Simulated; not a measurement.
WC:

```xyz
2
Lattice="1.6403 -2.1180 0.0000 1.6403 2.1180 0.0000 0.0000 0.0000 4.3094" Properties=species:S:1:pos:R:3 pbc="T T T"
W     1.6403    0.0000    2.1547
C     0.0000    0.0000    0.0000
```

The cell was built by a generator and needn't be a form met in nature.

| Property | Result |
| --- | --- |
| Program | unnamed code |
| Task | relaxation of cell and atoms |
| Functional | BLYP |
| Dispersion | D4 |
| Potentials or basis | built-in PAW |
| Cutoff | 420 eV (not typed: the program's choice for these potentials) |
| k mesh | 10 × 10 × 6 |
| Occupations | fermi-dirac, width 0.05 eV |
| Spin | no spin polarisation |

At the start: volume 14.97 Å³/atom.

Task: Where does the relaxation end?

Result: It ends after 20 steps and the volume is 11.88 Å³/atom (-20.6 %); space group Cmmm (No. 65, to 0.05 Å).

The path:
```tsv
step	energy change (eV)	largest force (eV/Å)	volume (Å³)
1	0.0000	0.0000	29.94
2	-0.7086	0.0000	27.65
3	-1.3983	0.0000	25.84
4	-2.1734	0.0000	25.00
5	-2.8893	0.0000	23.69
6	-3.3921	0.0000	22.47
7	-3.6914	0.0000	21.92
8	-3.7730	0.0000	22.59
9	-3.7918	0.0000	23.24
10	-3.7932	0.0000	23.23
11	-3.7933	0.0000	23.19
12	-3.7933	0.0000	23.19
13	-3.8180	0.0000	23.19
14	-3.8237	0.0000	23.47
15	-3.8244	0.0000	23.88
16	-3.8251	0.0000	23.74
17	-3.8251	0.0000	23.74
18	-3.8262	0.0000	23.74
19	-3.8262	0.0000	23.77
20	-3.8262	0.0000	23.77
```

Final structure:
```
W C
1.0
     1.46551   -2.68690    0.00000
     1.46551    2.68690    0.00000
     0.00000    0.00000    3.01766
W C
1 1
Direct
  0.50000 0.50000 0.50000
  0.00000 0.00000 0.00000
```

Caveat: the volume moved by over 15 %; the plane-wave basis is chosen anew once the cell has moved, so the energies of steps on either side of that aren't comparable; pairwise dispersion overbinds metals, which lowers pressure and volume; the PAW data sets come from PBE, with cores solved anew for the run's functional, which leaves a small shift of forces and pressure.

The BLYP+D4 cell relaxation behind this (2 atoms in its input) took 16 s (wall time) on 2 threads of Intel Xeon 6975P-C (Granite Rapids), with a peak memory of 0.41 GiB. Launch command: `dft run input.yaml --threads 2 --pin off --max-ram 5632MiB --backend cpu --events-out ev --progress --plain --runs-dir out`. The host was shared, and the program was a development build.
